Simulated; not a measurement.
Elements on the sites of an ideal bcc lattice, at a guessed lattice constant:

```
Al Mo Ta
1.0
    -4.86893    4.86893   -1.62298
    -4.86893   -1.62298    4.86893
     1.62298    4.86893    4.86893
Al Mo Ta
5 6 9
Direct
  0.50000 0.50000 0.00000
  0.60000 0.10000 0.10000
  0.70000 0.20000 0.70000
  0.30000 0.30000 0.80000
  0.40000 0.90000 0.90000
  0.00000 0.00000 0.00000
  0.00000 0.50000 0.50000
  0.90000 0.90000 0.40000
  0.60000 0.60000 0.60000
  0.80000 0.80000 0.80000
  0.90000 0.40000 0.90000
  0.10000 0.60000 0.10000
  0.20000 0.20000 0.20000
  0.70000 0.70000 0.20000
  0.80000 0.30000 0.30000
  0.30000 0.80000 0.30000
  0.40000 0.40000 0.40000
  0.50000 0.00000 0.50000
  0.10000 0.10000 0.60000
  0.20000 0.70000 0.70000
```

Cell and atoms were relaxed without symmetry on coarser meshes and computed once more. Theory: DFT r2SCAN, scalar-relativistic, plane waves, PAW.

Settings: cutoff 500 eV, Γ-centred mesh 4×5×5 on the computed 20-atom cell, Gaussian smearing of 0.10 eV; no spin polarisation.

The relaxation ran on 2×2×2 (shifted) and then 3×3×3 k points with a smearing of 0.1 eV, from sites shaken by 0.02 Å.

**Question.** What does the relaxation give?

**Answer.** A volume of 16.62 Å³/atom and no gap on the mesh. It lies 0.12 eV/atom below the elements' standard states (static lattices, no corrections for gases). The atoms leave their sites by 0.06 Å (root mean square) and 0.09 Å at most, and the cell stretches by up to 0.8 % at fixed volume.

```
Al Mo Ta
1.0
    -4.81875    4.81343   -1.64583
    -4.80052   -1.63408    4.79476
     1.65243    4.82057    4.82011
Al Mo Ta
5 6 9
Direct
  0.50078 0.49866 0.00221
  0.60645 0.09634 0.10242
  0.70903 0.20409 0.69498
  0.29132 0.30199 0.79930
  0.39371 0.89872 0.90348
  0.99509 0.00114 0.99154
  0.99546 0.49282 0.50810
  0.89864 0.90293 0.40156
  0.59884 0.59973 0.60866
  0.79425 0.79991 0.80472
  0.89247 0.40213 0.90160
  0.09985 0.59494 0.09568
  0.20529 0.19523 0.19276
  0.70154 0.70081 0.20642
  0.81021 0.29948 0.29608
  0.29627 0.80173 0.29756
  0.40503 0.40020 0.40670
  0.50816 0.98919 0.50707
  0.10220 0.09750 0.59567
  0.19772 0.69762 0.69421
```

Spin-orbit coupling is left out, which matters for the bands of heavy elements.

Cost: 2 runs of about 24 core-minutes in all (earlier runs that led there not counted), on Arm Neoverse V2 (shared hosts).